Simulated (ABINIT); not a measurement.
# CoP (Fm-3m) in ABINIT: further runs, part 2 of 2

ABINIT 10.8.3 (patched build).

**3. Phonons, PBEsol+U, collinear spin, ferromagnetic start**

Contents of run.abi:

```
# Datasets
ndtset 2

# Pseudopotentials
pp_dirpath "./"
pseudos "Co.GGA_PBE-dft.xml, P.GGA_PBE-dft.xml"

# Structure
acell 6.1755315431 6.1755315431 6.1755315431
rprim
     0.0000000000     0.7071067812     0.7071067812
     0.7071067812     0.0000000000     0.7071067812
     0.7071067812     0.7071067812     0.0000000000
ntypat 2
znucl 27 15
natom 2
typat 1 2
xred
            1/2            1/2            1/2
            0.0            0.0            0.0

# Plane-wave basis
ecut 14.0
pawecutdg 28.0
pawxcdev 0
pawovlp 30

# k points
ngkpt 6 6 6
nshiftk 4
shiftk
     0.5000000000     0.5000000000     0.5000000000
     0.5000000000     0.0000000000     0.0000000000
     0.0000000000     0.5000000000     0.0000000000
     0.0000000000     0.0000000000     0.5000000000

# Exchange and correlation
ixc -116133

# Bands and occupations
nband 20
occopt 3
tsmear 0.05 eV

# Spin
nsppol 2
spinat
     0.0000000000     0.0000000000     2.0000000000
     0.0000000000     0.0000000000     0.0000000000

# DFT+U
usepawu 4
lpawu 2 -1
upawu 1.0 0.0 eV
jpawu 0.0 0.0 eV
dmatpuopt 3

# SCF cycle
nstep 80

# Output
prteig 0
prtebands 0
prtwf 0
prtden 0
prtpot 0

# Dataset 1: ground state
kptopt1 1
tolvrs1 1.0e-11
prtwf1 1
tolwfr1 1.0e-14
nbdbuf1 4
nline1 6

# Dataset 2: response at q = 0 to atomic displacements
rfphon2 1
rfatpol2 1 2
rfdir2 1 1 1
getwfk2 1
kptopt2 2
nqpt2 1
qpt2 0.0 0.0 0.0
tolvrs2 1.0e-8
```

Contents of mrgddb.in:

```
merged_DDB
CoP
2
runo_DS1_DDB
runo_DS2_DDB
```

Contents of anaddb.abi:

```
ddb_filepath "merged_DDB"
output_file "anaddb.abo"
outdata_prefix "ana"
asr 1
chneut 0
dipdip 0
dieflag 0
enunit 0
eivec 1
nph1l 1
qph1l 0.0 0.0 0.0 1.0
```

Potentials or basis: unnamed-code PAW PBE default generated set, frozen core.

On the command line:

```bash
> abinit run.abi > log 2>&1
> mrgddb < mrgddb.in > mrgddb.log 2>&1
> anaddb anaddb.abi > anaddb.log 2>&1
```

run.abo:

```text
[... set-up lines left out ...]
 ETOT  1  -151.47553520693    -1.515E+02 6.145E+00 6.400E+01 2.091E-02 2.091E-02
 ETOT  2  -153.53201759274    -2.056E+00 2.177E-03 6.984E+02 1.506E-01 1.715E-01
 ETOT  3  -152.90569403319     6.263E-01 1.174E-01 7.380E+00 9.879E-02 7.270E-02
 ETOT  4  -152.96468967028    -5.900E-02 7.840E-03 2.392E+01 6.412E-02 8.582E-03
 ETOT  5  -152.94632429984     1.837E-02 4.630E-03 8.501E-01 1.211E-02 3.523E-03
 ETOT  6  -152.94597604619     3.483E-04 7.008E-05 1.925E-02 2.137E-03 1.387E-03
 ETOT  7  -152.94624090632    -2.649E-04 9.696E-06 1.148E-01 1.553E-03 1.659E-04
 ETOT  8  -152.94613098914     1.099E-04 2.323E-05 1.394E-03 1.321E-04 3.380E-05
 ETOT  9  -152.94613285790    -1.869E-06 5.771E-07 1.092E-03 9.475E-05 6.095E-05
 ETOT 10  -152.94613234229     5.156E-07 1.726E-07 2.586E-05 6.206E-05 1.107E-06
 ETOT 11  -152.94613234676    -4.471E-09 7.893E-10 5.282E-06 1.072E-06 1.094E-06
 ETOT 12  -152.94613234205     4.710E-09 1.368E-09 4.012E-07 1.001E-06 1.268E-07
 ETOT 13  -152.94613234202     2.956E-11 4.910E-12 1.525E-07 1.150E-07 1.887E-08
 ETOT 14  -152.94613234186     1.656E-10 1.543E-11 1.095E-08 1.096E-07 9.068E-08
 ETOT 15  -152.94613234184     1.157E-11 4.414E-13 2.164E-09 4.358E-08 4.710E-08
 ETOT 16  -152.94613234184     2.615E-12 3.108E-13 5.009E-12 3.483E-08 1.227E-08
 ETOT 17  -152.94613234184    -1.336E-12 9.999E-15 1.382E-12 1.112E-08 0.000E+00

 At SCF step   17  max residual=  1.00E-14 < tolwfr=  1.00E-14 AND nres2   =  1.38E-12 < tolvrs=  1.00E-11 =>converged.

 Cartesian components of stress tensor (hartree/bohr^3)
  sigma(1 1)=  2.90755871E-04  sigma(3 2)=  0.00000000E+00
  sigma(2 2)=  2.90755871E-04  sigma(3 1)=  0.00000000E+00
  sigma(3 3)=  2.90755871E-04  sigma(2 1)=  0.00000000E+00

--- !ResultsGS
iteration_state: {dtset: 1, }
comment   : Summary of ground state results
lattice_vectors:
- [  0.0000000,   4.3667602,   4.3667602, ]
- [  4.3667602,   0.0000000,   4.3667602, ]
- [  4.3667602,   4.3667602,   0.0000000, ]
lattice_lengths: [   6.17553,    6.17553,    6.17553, ]
lattice_angles: [ 60.000,  60.000,  60.000, ] # degrees, (23, 13, 12)
lattice_volume:   1.6653596E+02
convergence: {deltae: -1.336E-12, res2:  1.382E-12, residm:  9.999E-15, diffor: null, }
etotal    :  -1.52946132E+02
entropy   :   0.00000000E+00
fermie    :   3.51216208E-01
cartesian_stress_tensor: # hartree/bohr^3
- [  2.90755871E-04,   0.00000000E+00,   0.00000000E+00, ]
- [  0.00000000E+00,   2.90755871E-04,   0.00000000E+00, ]
- [  0.00000000E+00,   0.00000000E+00,   2.90755871E-04, ]
pressure_GPa:  -8.5543E+00
xred      :
- [  5.0000E-01,   5.0000E-01,   5.0000E-01, Co]
- [  0.0000E+00,   0.0000E+00,   0.0000E+00,  P]
cartesian_forces: # hartree/bohr
- [ -0.00000000E+00,  -0.00000000E+00,  -0.00000000E+00, ]
- [ -0.00000000E+00,  -0.00000000E+00,  -0.00000000E+00, ]
force_length_stats: {min:   0.00000000E+00, max:   0.00000000E+00, mean:   0.00000000E+00, }
...

 Integrated electronic and magnetization densities in atomic spheres:
 ------------------------------------------------------------------------------------------------------------
 Radius=ratsph(iatom), smearing ratsm=  0.0000. Diff(up-dn)=approximate z local magnetic moment.
    Atom    Radius    up_density   dn_density  Total(up+dn)  Diff(up-dn)
    1 Co   2.62861     8.708917     8.708917     17.417833    -0.000000
    2  P   2.62861     2.465696     2.465696      4.931392     0.000000
 ------------------------------------------------------------------------------------------------------------
  Sum:                11.174613    11.174613     22.349225    -0.000000
 Total magnetization (from the atomic spheres):               -0.000000
 Total magnetization (exact up - dn):                         -0.000000

 ---------- DFT+U DATA ---------------------------------------------------

 ====== For Atom     1, occupations for correlated orbitals. lpawu =   2
[... 250 lines left out ...]
 symkpt : the number of k-points, thanks to the symmetries,
 is reduced to   126 .

--------------------------------------------------------------------------------

--------------------------------------------------------------------------------

 dfpt_looppert : total number of electrons, from k and k+q
  fully or partially occupied states are    2.200000E+01 and    2.200000E+01.
 Initialisation of the first-order wave-functions :
  ireadwf=   0

--- !BeginCycle
iteration_state: {dtset: 2, }
solver: {iscf: 7, nstep: 80, nline: 4, wfoptalg: 10, }
tolerances: {tolvrs: 1.00E-08, }
...

     iter   2DEtotal(Ha)        deltaE(Ha) residm    vres2    difmagsph maxmagsph
-ETOT  1   20.826718223258     -9.434E+01 2.355E+00 8.784E+04 4.339E-08 4.339E-08
 ETOT  2  0.37969909555391     -2.045E+01 1.398E-01 2.191E+03 6.007E-09 3.989E-08
 ETOT  3 -0.14092066050967     -5.206E-01 2.445E-02 2.329E+01 8.319E-10 3.966E-08
 ETOT  4 -0.14397043545495     -3.050E-03 2.860E-04 2.291E-01 1.847E-10 3.948E-08
 ETOT  5 -0.14400524144272     -3.481E-05 3.358E-06 7.229E-03 6.340E-11 3.949E-08
 ETOT  6 -0.14400597838344     -7.369E-07 7.574E-07 1.288E-04 7.549E-12 3.948E-08
 ETOT  7 -0.14400599215134     -1.377E-08 7.314E-09 2.195E-05 1.165E-11 3.949E-08
 ETOT  8 -0.14400600146728     -9.316E-09 1.604E-09 2.385E-06 8.464E-13 3.949E-08
 ETOT  9 -0.14400600253169     -1.064E-09 1.998E-11 4.308E-08 2.445E-11 3.948E-08
 ETOT 10 -0.14400600254628     -1.459E-11 5.321E-12 3.455E-09 5.522E-12 3.949E-08

 At SCF step   10       vres2   =  3.46E-09 < tolvrs=  1.00E-08 =>converged.
 Integrated electronic and magnetization densities in atomic spheres:
 ------------------------------------------------------------------------------------------------------------
 Radius=ratsph(iatom), smearing ratsm=  0.0000. Diff(up-dn)=approximate z local magnetic moment.
    Atom    Radius    up_density   dn_density  Total(up+dn)  Diff(up-dn)
    1 Co   2.62861     0.000000     0.000000      0.000001    -0.000000
    2  P   2.62861    -0.000000    -0.000000     -0.000001     0.000000
 ------------------------------------------------------------------------------------------------------------
  Sum:                -0.000000    -0.000000     -0.000000     0.000000
 Total magnetization (from the atomic spheres):                0.000000
 Total magnetization (exact up - dn):                          0.000000

================================================================================

 ----iterations are completed or convergence reached----

 Mean square residual over all n,k,spin=   91.596E-16; max=  53.205E-13

 2DEtotal=   -0.1440060025E+00 Ha. Also 2DEtotal=   -0.391860295703E+01 eV
    (2DErelax=   -1.1530661852E+02 Ha. 2DEnonrelax=    1.1516261252E+02 Ha)
    (  non-var. 2DEtotal :   -1.4400355816E-01 Ha)

================================================================================

 ---- first-order wavefunction calculations are completed ----

 ==> Compute Derivative Database <==

  Dynamical matrix, in cartesian coordinates,
   if specified in the inputs, asr has been imposed
     j1       j2             matrix element
  dir pert dir pert     real part    imaginary part

   1    1   1    1        -0.0038192309         0.0000000000
   1    1   1    2         0.0038192309         0.0000000000

   2    1   2    1        -0.0038192309         0.0000000000
   2    1   2    2         0.0038192309         0.0000000000
[... 10 lines left out ...]
   3    2   3    1         0.0038192611         0.0000000000
   3    2   3    2        -0.0038192611         0.0000000000

  Phonon wavevector (reduced coordinates) :  0.00000  0.00000  0.00000
 Phonon energies in Hartree :
  -3.212393E-04 -3.212393E-04 -3.212393E-04  0.000000E+00  0.000000E+00
   0.000000E+00
 Phonon frequencies in cm-1    :
  -7.050388E+01 -7.050388E+01 -7.050388E+01  0.000000E+00  0.000000E+00
   0.000000E+00

== END DATASET(S) ==============================================================
================================================================================

 -outvars: echo values of variables after computation  --------
            acell      6.1755315431E+00  6.1755315431E+00  6.1755315431E+00 Bohr
           etotal1    -1.5294613234E+02
           etotal2    -1.4400600255E-01
            fcart1    -0.0000000000E+00 -0.0000000000E+00 -0.0000000000E+00
                      -0.0000000000E+00 -0.0000000000E+00 -0.0000000000E+00
            fcart2     0.0000000000E+00  0.0000000000E+00  0.0000000000E+00
                       0.0000000000E+00  0.0000000000E+00  0.0000000000E+00
            rprim      0.0000000000E+00  7.0710678120E-01  7.0710678120E-01
                       7.0710678120E-01  0.0000000000E+00  7.0710678120E-01
                       7.0710678120E-01  7.0710678120E-01  0.0000000000E+00
           strten1     2.9075587100E-04  2.9075587100E-04  2.9075587100E-04
                       0.0000000000E+00  0.0000000000E+00  0.0000000000E+00
           strten2     0.0000000000E+00  0.0000000000E+00  0.0000000000E+00
                       0.0000000000E+00  0.0000000000E+00  0.0000000000E+00
           xangst      2.3107899985E+00  2.3107899985E+00  2.3107899985E+00
                       0.0000000000E+00  0.0000000000E+00  0.0000000000E+00
             xred      5.0000000000E-01  5.0000000000E-01  5.0000000000E-01
                       0.0000000000E+00  0.0000000000E+00  0.0000000000E+00
 Calculation completed.
```

Hardware: 1 thread of AMD EPYC 9R45 (Zen 5), shared host.

Results:

```
Free energy                                             : -4161.8763 eV
Net moment                                              : 0.00 μB per cell
Highest phonon frequency at Γ, LO-TO splitting left out : 0 cm⁻¹
Most unstable mode                                      : 71i cm⁻¹
```

Phonon frequencies in cm⁻¹ (negative: imaginary):
```csv
q point,frequencies
"(0.000, 0.000, 0.000)",-71 -71 -71 0 0 0
```

Caveat: the cutoff is too short for stress, so the log's stress isn't used; the atomic spheres overlap; some modes are imaginary; the starting moments collapsed, and a magnetic state may lie lower; this build's spin-polarised response under this functional may be imprecise; the PAW data sets were made with another functional, which shifts forces and pressure a little; the U is typed as a test and isn't derived for this compound.

**4. Single point, PBEsol+U, collinear spin, ferromagnetic start (cell squeezed)**

Contents of run.abi:

```
# Pseudopotentials
pp_dirpath "./"
pseudos "Co.GGA_PBE-dft.xml, P.GGA_PBE-dft.xml"

# Structure
acell 3*1.0 Angstrom
rprim
     0.0000000000     2.2795592797     2.2795592797
     2.2795592797     0.0000000000     2.2795592797
     2.2795592797     2.2795592797     0.0000000000
ntypat 2
znucl 27 15
natom 2
typat 1 2
xred
     0.5000000000     0.5000000000     0.5000000000
     0.0000000000     0.0000000000     0.0000000000
chkprim 0
chksymtnons 0
tolsym 1.0e-6

# Plane-wave basis
ecut 14.0
pawecutdg 28.0
pawxcdev 0
pawovlp 30

# k points
kptopt 1
ngkpt 8 8 8
nshiftk 1
shiftk 0.0 0.0 0.0

# Exchange and correlation
ixc -116133

# Bands and occupations
nband 16
occopt 3
tsmear 0.00183747

# Spin
nsppol 2
spinat
     0.0000000000     0.0000000000     2.0000000000
     0.0000000000     0.0000000000     0.0000000000

# DFT+U
usepawu 4
lpawu 2 -1
upawu 6.0 0.0 eV
jpawu 0.5 0.0 eV

# SCF cycle
nstep 100
tolvrs 1.0e-9

# Output
iomode 3
prtwf 0
prtden 0
prteig 0
prtebands 0
enunit 1
```

Potentials or basis: unnamed-code PAW PBE default generated set, frozen core.

On the command line:

```bash
> abinit run.abi > log 2>&1
```

run.abo:

```text
[... set-up lines left out ...]
 ETOT  1  -151.85912597669    -1.519E+02 4.108E+00 7.904E+01 3.088E-01 3.088E-01
 ETOT  2  -153.29208197818    -1.433E+00 9.348E-02 5.675E+02 1.274E+00 1.583E+00
 ETOT  3  -152.76639186760     5.257E-01 1.188E-01 1.052E+01 1.018E+00 5.657E-01
 ETOT  4  -152.84861882454    -8.223E-02 4.097E-02 3.668E+01 3.018E-02 5.571E-01
 ETOT  5  -152.83735106745     1.127E-02 1.288E-02 1.209E+01 2.487E-01 3.084E-01
 ETOT  6  -152.80495257146     3.240E-02 1.411E-02 4.711E+00 1.994E-01 1.090E-01
 ETOT  7  -152.82916343786    -2.421E-02 1.435E-03 2.244E+00 6.287E-02 1.719E-01
 ETOT  8  -152.83012663031    -9.632E-04 2.061E-02 9.617E-03 8.154E-03 1.637E-01
 ETOT  9  -152.83038259732    -2.560E-04 3.034E-03 2.157E-02 1.776E-02 1.460E-01
 ETOT 10  -152.83032602340     5.657E-05 7.995E-03 1.984E-02 1.495E-02 1.310E-01
 ETOT 11  -152.83040114002    -7.512E-05 6.878E-04 2.055E-02 3.739E-02 9.363E-02
 ETOT 12  -152.83043828817    -3.715E-05 1.724E-03 4.288E-03 3.579E-02 5.784E-02
 ETOT 13  -152.83045088855    -1.260E-05 5.646E-04 4.028E-03 2.123E-02 3.661E-02
 ETOT 14  -152.83045477052    -3.882E-06 6.417E-04 1.027E-03 2.323E-02 1.338E-02
 ETOT 15  -152.83045525419    -4.837E-07 1.672E-03 2.742E-06 1.018E-02 3.206E-03
 ETOT 16  -152.83045538846    -1.343E-07 1.682E-03 1.971E-05 2.648E-03 5.582E-04
 ETOT 17  -152.83045537662     1.184E-08 2.096E-03 9.011E-08 8.879E-04 3.298E-04
 ETOT 18  -152.83045537765    -1.026E-09 1.537E-03 6.403E-08 6.214E-05 2.676E-04
 ETOT 19  -152.83045537779    -1.386E-10 1.119E-03 1.647E-09 2.405E-04 2.713E-05
 ETOT 20  -152.83045537782    -3.425E-11 7.276E-04 2.267E-09 3.471E-05 7.582E-06
 ETOT 21  -152.83045537782    -1.023E-12 4.831E-04 9.146E-10 1.271E-05 5.125E-06

 At SCF step   21       nres2   =  9.15E-10 < tolvrs=  1.00E-09 =>converged.

 Cartesian components of stress tensor (hartree/bohr^3)
  sigma(1 1)=  3.11123484E-04  sigma(3 2)=  0.00000000E+00
  sigma(2 2)=  3.11123484E-04  sigma(3 1)=  0.00000000E+00
  sigma(3 3)=  3.11123484E-04  sigma(2 1)=  0.00000000E+00

--- !ResultsGS
iteration_state: {dtset: 1, }
comment   : Summary of ground state results
lattice_vectors:
- [  0.0000000,   4.3077427,   4.3077427, ]
- [  4.3077427,   0.0000000,   4.3077427, ]
- [  4.3077427,   4.3077427,   0.0000000, ]
lattice_lengths: [   6.09207,    6.09207,    6.09207, ]
lattice_angles: [ 60.000,  60.000,  60.000, ] # degrees, (23, 13, 12)
lattice_volume:   1.5987453E+02
convergence: {deltae: -1.023E-12, res2:  9.146E-10, residm:  4.831E-04, diffor: null, }
etotal    :  -1.52830455E+02
entropy   :   0.00000000E+00
fermie    :   3.61284053E-01
cartesian_stress_tensor: # hartree/bohr^3
- [  3.11123484E-04,   0.00000000E+00,   0.00000000E+00, ]
- [  0.00000000E+00,   3.11123484E-04,   0.00000000E+00, ]
[... 77 lines left out ...]
   7.96842    7.96842   11.75226   11.75226   11.75226   20.05459   20.05459   20.08748
 prteigrs : prtvol=0 or 1, do not print more k-points.

 Eigenvalues (   eV  ) for nkpt=  29  k points, SPIN DOWN:
 kpt#   1, nband= 16, wtk=  0.00195, kpt=  0.0000  0.0000  0.0000 (reduced coord)
 -83.47828  -46.97191  -46.97191  -46.97191   -4.43476    6.44345    6.44345    6.44345
   7.96840    7.96840   11.75226   11.75226   11.75226   20.05459   20.05459   20.05469
 prteigrs : prtvol=0 or 1, do not print more k-points.

--- !EnergyTerms
iteration_state     : {dtset: 1, }
comment             : Components of total free energy in Hartree
kinetic             :  1.95851837658774E+01
hartree             :  5.62902279773533E+01
xc                  : -8.10149499881845E+00
Ewald energy        : -9.43012027932780E+01
psp_core            :  4.09654880825999E+00
local_psp           : -1.34998382954187E+02
PAW spherical_terms :  4.59892241105709E+00
internal            : -1.52830197783736E+02
'-kT*entropy'       : -2.56659635771994E-04
total_energy        : -1.52830454443372E+02
total_energy_eV     : -4.15872852600739E+03
...

--- !EnergyTermsDC
iteration_state     : {dtset: 1, }
comment             : '"Double-counting" decomposition of free energy'
band_energy         : -1.36898223757309E+01
Ewald energy        : -9.43012027932780E+01
psp_core            :  4.09654880825999E+00
xc_dc               : -5.45607676329495E+01
PAW spherical_terms :  5.62504527551191E+00
internal            : -1.52830198718187E+02
'-kT*entropy'       : -2.56659635771994E-04
total_energy_dc     : -1.52830455377822E+02
total_energy_dc_eV  : -4.15872855143509E+03
...

--- !EnergyTermsWithPAWCore
iteration_state     : {dtset: 1, }
comment             : 'Components of total free energy, including PAW core contributions'
Total energy        : -1.72187178420651E+03
Total energy DC     : -1.72187178514096E+03
Total energy (eV)   : -4.68545181860997E+04
Total energy DC (eV): -4.68545182115274E+04
...

 Cartesian components of stress tensor (hartree/bohr^3)
  sigma(1 1)=  3.11123484E-04  sigma(3 2)=  0.00000000E+00
  sigma(2 2)=  3.11123484E-04  sigma(3 1)=  0.00000000E+00
  sigma(3 3)=  3.11123484E-04  sigma(2 1)=  0.00000000E+00

-Cartesian components of stress tensor (GPa)         [Pressure= -9.1536E+00 GPa]
- sigma(1 1)=  9.15356891E+00  sigma(3 2)=  0.00000000E+00
- sigma(2 2)=  9.15356891E+00  sigma(3 1)=  0.00000000E+00
- sigma(3 3)=  9.15356891E+00  sigma(2 1)=  0.00000000E+00

== END DATASET(S) ==============================================================
================================================================================

 -outvars: echo values of variables after computation  --------
            acell      1.8897261259E+00  1.8897261259E+00  1.8897261259E+00 Bohr
           etotal     -1.5283045538E+02
            fcart      6.1042093684E-32  6.1042093684E-32 -1.8312628105E-31
                      -6.1042093684E-32 -6.1042093684E-32  1.8312628105E-31
            rprim      0.0000000000E+00  2.2795592797E+00  2.2795592797E+00
                       2.2795592797E+00  0.0000000000E+00  2.2795592797E+00
                       2.2795592797E+00  2.2795592797E+00  0.0000000000E+00
           strten      3.1112348360E-04  3.1112348360E-04  3.1112348360E-04
                       0.0000000000E+00  0.0000000000E+00  0.0000000000E+00
           xangst      2.2795592797E+00  2.2795592797E+00  2.2795592797E+00
                       0.0000000000E+00  0.0000000000E+00  0.0000000000E+00
             xred      5.0000000000E-01  5.0000000000E-01  5.0000000000E-01
                       0.0000000000E+00  0.0000000000E+00  0.0000000000E+00
 Calculation completed.
```

What came out:

- Free energy: -4158.7286 eV
- Band gap on the k mesh: none (metal or under the smearing width)
- Net moment: 0.00 μB per cell

Levels at points of the mesh, in eV from the Fermi level:
Spin up:
| k point | band 8 | band 9 | band 10 | band 11 | band 12 | band 13 | band 14 | band 15 |
| --- | --- | --- | --- | --- | --- | --- | --- | --- |
| (0.00, 0.00, 0.00) | -3.39 | -1.86 | -1.86 | 1.92 | 1.92 | 1.92 | 10.22 | 10.22 |
| (0.50, 0.00, 0.00) | -4.03 | -2.02 | -2.02 | -1.44 | 4.99 | 4.99 | 5.74 | 6.99 |
| (0.50, 0.50, 0.00) | -2.07 | -2.07 | -1.56 | -1.56 | -1.34 | 0.41 | 4.06 | 6.58 |
Spin down:
| k point | band 8 | band 9 | band 10 | band 11 | band 12 | band 13 | band 14 | band 15 |
| --- | --- | --- | --- | --- | --- | --- | --- | --- |
| (0.00, 0.00, 0.00) | -3.39 | -1.86 | -1.86 | 1.92 | 1.92 | 1.92 | 10.22 | 10.22 |
| (0.50, 0.00, 0.00) | -4.03 | -2.02 | -2.02 | -1.44 | 4.99 | 4.99 | 5.74 | 6.99 |
| (0.50, 0.50, 0.00) | -2.07 | -2.07 | -1.56 | -1.56 | -1.34 | 0.41 | 4.06 | 6.58 |

Eigenvalues of the final occupation matrices:
| site | spin | trace | eigenvalues |
| --- | --- | --- | --- |
| atom 1 | 1 | 4.03 | 0.62 0.62 0.93 0.93 0.93 |
| atom 1 | 2 | 4.03 | 0.62 0.62 0.93 0.93 0.93 |

Caveat: the cutoff is too short for stress, so the log's stress isn't used; Libxc's GGAs can fail where the two spin gradients oppose each other; the atomic spheres overlap; the starting moments collapsed, and a magnetic state may lie lower; the PAW data sets were made with another functional, which shifts forces and pressure a little; the U is typed as a test and isn't derived for this compound.
